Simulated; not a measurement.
Computed with an electronic-structure code, DFT PBE, scalar-relativistic, plane waves, PAW. All cells share a 420 eV cutoff and Γ-centred k meshes spaced at most about 0.3 Å⁻¹ (about 0.25 or finer for metals, 2π included). Spin is collinear in cells that carry moments; the others ran without spin or lost their moments.

All energies are static (0 K, no zero-point motion).

Two relaxed structures of Co₂W₃:

A. (no moments)

```
CELL_PARAMETERS angstrom
-1.33669 1.33669 9.64224
1.33669 -1.33669 9.64224
1.33669 1.33669 -9.64224
ATOMIC_POSITIONS crystal
Co 0.90440 0.90440 0.00000
Co 0.09560 0.09560 0.00000
W 0.30936 0.30936 0.00000
W 0.50000 0.50000 0.00000
W 0.69064 0.69064 0.00000
```

B. (parallel moments up to 0.5 μB)

```
CELL_PARAMETERS angstrom
2.73764 0.00000 0.00000
-1.36882 2.37087 0.00000
0.00000 0.00000 21.77325
ATOMIC_POSITIONS crystal
Co 0.66667 0.33333 0.90354
Co 0.66667 0.33333 0.09646
Co 0.66667 0.33333 0.28928
Co 0.66667 0.33333 0.71072
W 0.33333 0.66667 0.80703
W 0.33333 0.66667 0.00000
W 0.33333 0.66667 0.19297
W 0.33333 0.66667 0.38555
W 0.33333 0.66667 0.61445
W 0.66667 0.33333 0.50000
```

Problem. Which form is favoured at zero pressure, and by what margin per atom?

Solution. A is lower, by 211 meV/atom. A has Co and W ordered on fcc sites, space group I4/mmm (No. 139), 13.8 Å³/atom and no gap on its mesh; B has Co and W ordered on hcp sites, space group P-6m2 (No. 187), 14.1 Å³/atom and no gap. Counting all near atoms (those within 1.25 times the shortest distance at each site; a plus sign parts nearer from farther groups; a slash parts the counts of unlike sites), A has Co 12, W 12/8+4 and B has Co 12, W 12. Their magnetic states differ too. Even the lower one lies +0.07 eV/atom against the reference forms of the elements (uncorrected), so neither is stable at this level. Both come from invented guesses. Shaken at random and relaxed again, A came back.

These runs have no spin–orbit coupling, which can matter for W. Another magnetic order may lie lower. Cells without such a test can be saddle points.
